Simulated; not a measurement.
# Polymorphs of Sn2TeAs2

Computed with an electronic-structure code, DFT PBE, scalar-relativistic, plane waves, PAW. All cells share a 420 eV cutoff and Γ-centred k meshes spaced at most about 0.3 Å⁻¹ (about 0.25 or finer for metals, 2π included). No spin polarisation.

The zero of energy is the elements' standard structures at the same level; no fitted shifts are applied. The references include grey tin.

All energies are static (0 K, no zero-point motion). Only the structures computed here compete, so a lower one can exist. The k mesh leaves some 4 meV/atom of noise in the energy of each metallic cell. No dispersion correction is applied, so the spacing and binding between layers, chains or molecules are poorly described (P3m1, P4mm at 29.9 Å³/atom), and this can change margins and order among such cells. These runs have no spin–orbit coupling, which can matter for Te. The zero gap of P3m1, C2/m, P-3m1, P6/mmm may come from the functional, which often closes small gaps. The reference forms of As and Te are held partly by dispersion forces, which this level lacks.

Invented guesses were relaxed alike, and ends that match in structure were merged. ΔE counts from the first row. Coordination counts As or Te atoms around Sn (for each partner element, those within 1.25 times its shortest distance or 1.15 times the sum of covalent radii, where it is the nearest in units of that sum or under 1.3; a plus sign parts groups by distance over the sum of covalent radii; the shortest distance is added where it exceeds 1.18 times the sum of covalent radii; a slash parts the counts of unlike sites). The ends were matched against large subsets of the Crystallography Open Database and the Materials Project, so a missing match doesn't prove that a structure is unreported.

```tsv
#	reached from	type and space group	atoms	Å³/atom	coordination	ΔE (meV/atom)	gap on mesh (eV)	in databases
1	random cell	Amm2 (No. 38)	5	29.0	Sn 5	0	0.00	no match
2	SmAl2Zn2 type (Fmmm), changed on relaxing	I4/mmm (No. 139)	5	26.5	Sn 4+4	15	0.00	no match
3	Mg2ZnSb2 type (P3m1)	P3m1 (No. 156)	5	26.6	Sn 6	22	0.00	no match
4	random cell	C2/m (No. 12)	5	27.5	Sn 5+1	34	0.00	no match
5	BaAs2Pd2 type (P4/mmm)	P4/mmm (No. 123)	5	26.4	Sn 8 from 3.1 Å	35	0.00	no match
6	SrAl2Si2 type (P-3m1)	P-3m1 (No. 164)	5	27.0	Sn 6+1	41	0.00	no match
7	random cell	Cmmm (No. 65)	5	28.0	Sn 4	66	0.00	no match
8	random cell	P4mm (No. 99)	5	29.9	Sn 4/1+4	130	0.00	no match
9	TbSi2Pd2 type (I4/mmm)	I4/mmm (No. 139)	5	26.6	Sn 4+5	172	0.00	no match
10	random cell	P4mm (No. 99)	5	27.4	Sn 3	251	0.00	no match
11	random cell	P6/mmm (No. 191)	5	28.9	Sn 5	282	0.00	no match
```

The lowest: Space group Amm2 (No. 38), orthorhombic, a = 8.670 Å, b = 5.741 Å, c = 5.816 Å. Sn is surrounded by 1 Te at 2.86 Å, 4 As at 2.91–2.96 Å and 1 Sn at 3.47 Å; around Te lie 2 Sn at 2.86 Å; around As lie 1 As at 2.45 Å and 4 Sn at 2.91–2.96 Å. Its energy over the elements is +0.01 eV/atom. The formation energy is too near zero to say whether this cell lies below the elements. An observed structure of this formula, if there is one, may be missing.

```
CELL_PARAMETERS angstrom
8.67004 0.00000 0.00000
0.00000 2.87053 2.90818
0.00000 -2.87053 2.90818
ATOMIC_POSITIONS crystal
Sn 0.19996 0.24673 0.24673
Sn 0.80004 0.24673 0.24673
Te 0.50000 0.04040 0.04040
As 0.14153 0.74840 0.74840
As 0.85847 0.74840 0.74840
```

The second: Space group I4/mmm (No. 139), tetragonal, a = 5.367 Å, c = 9.186 Å. Around Sn lie 4 As at 2.88 Å and 4 Te at 3.53 Å; around Te lie 2 As at 3.34 Å and 8 Sn at 3.53 Å; As has 1 As at 2.51 Å, 4 Sn at 2.88 Å and 1 Te at 3.34 Å. Counting As or Te atoms around Sn, the first has Sn 5 and the second has Sn 4+4. The first and the second both hold As–As pairs. Cells relaxed within their symmetry can be saddle points.

```
CELL_PARAMETERS angstrom
-2.68341 2.68341 4.59294
2.68341 -2.68341 4.59294
2.68341 2.68341 -4.59294
ATOMIC_POSITIONS crystal
Sn 0.75000 0.25000 0.50000
Sn 0.25000 0.75000 0.50000
Te 0.00000 0.00000 0.00000
As 0.63672 0.63672 0.00000
As 0.36328 0.36328 0.00000
```

Some candidate types were left out of the draw beforehand, so a known form may be missing.
